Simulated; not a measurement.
Level of theory: DFT PBE, scalar-relativistic, plane waves, PAW. All cells share a 420 eV cutoff and Γ-centred k meshes spaced at most about 0.3 Å⁻¹ (about 0.25 or finer for metals, 2π included). No spin polarisation in the final relaxations.

Temperature and zero-point effects are left out.

Two forms of Ca2SnO3 were relaxed alike.

A.

Space group P6/mmm (No. 191). a = 7.234 Å, b = 7.234 Å, c = 3.620 Å, α = 90.00°, β = 90.00°, γ = 120.00°
```
atom  site  symmetry       x       y       z
  Ca    2c      -6m2  0.3333  0.6667  0.0000
  Sn    1a     6/mmm  0.0000  0.0000  0.0000
   O    3f       mmm  0.5000  0.0000  0.0000
```

B.

Space group P6/mmm (No. 191). a = 5.293 Å, b = 5.293 Å, c = 4.356 Å, α = 90.00°, β = 90.00°, γ = 120.00°
```
atom  site  symmetry       x       y       z
  Ca    2c      -6m2  0.3333  0.6667  0.0000
  Sn    1b     6/mmm  0.0000  0.0000  0.5000
   O    2d      -6m2  0.3333  0.6667  0.5000
   O    1a     6/mmm  0.0000  0.0000  0.0000
```

Question: Which form is favoured at zero pressure, and by what margin per atom?

Answer: B is lower, by 261 meV/atom. A has space group P6/mmm (No. 191), 27.3 Å³/atom and no gap on its mesh; B has space group P6/mmm (No. 191), 17.6 Å³/atom and no gap. Counting O atoms around Ca and Sn (those within 1.25 times the shortest such distance or 1.15 times the sum of covalent radii, 1.27 where that leaves under three; a plus sign parts nearer from farther groups; the shortest distance is added where it exceeds 1.18 times the sum of covalent radii), A has Ca 3, Sn 6 from 3.6 Å and B has Ca 2+3, Sn 2. The denser one is the lower, and pressure would at first widen the difference. Both come from invented guesses. A third cell relaxed alike, in Cmmm, lies 0.78 eV/atom below the lower of the two.

The zero gap of P6/mmm at 17.6 Å³/atom may come from the functional, which often closes small gaps. Cells relaxed within their symmetry can be saddle points.

Timing: 3 of the runs behind this (PBE cell relaxation; inputs of 6 atoms) needed 1.9 to 3.6 min of wall time each, on one thread of Intel Xeon at 2.5 GHz (Skylake/Cascade Lake). Launch command: `dft run input.yaml --threads 1 --pin off --max-ram 2560MiB --backend cpu --events-out ev --progress --plain --runs-dir out`. The hosts were shared, so the times are rough. The program was a development build.
